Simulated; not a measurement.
Tubes are rolled from the relaxed MgO monolayer (P-6m2, bond 1.91 Å, gap on the mesh 3.38 eV), with Mg inside where it is buckled; atoms and period are relaxed, and energies count from the flat sheet.

Computed with DFT PBE, scalar-relativistic, plane waves, PAW.

Cutoff 420 eV, Gaussian smearing of 0.05 eV, energies at zero smearing, symmetry of each start kept, no spin polarisation.

```
start atoms k mesh excess energy (meV/atom) period (Å) mean diameter (Å) gap on the mesh (eV) highest filled level or Fermi level under vacuum (eV)
(5,5)     20  1×1×14                      26.5       3.323               9.11                  3.17                                                   5.58
(4,4)     16  1×1×14                      40.8       3.338               7.28                  3.11                                                   5.57
```

Timing: 3 timed runs behind this (PBE cell relaxation; inputs of 2 to 20 atoms) took 2.8 s to 2.4 min of wall time each, on 4 threads of various Intel Xeon processors. The hosts were shared, and the program was a development build.
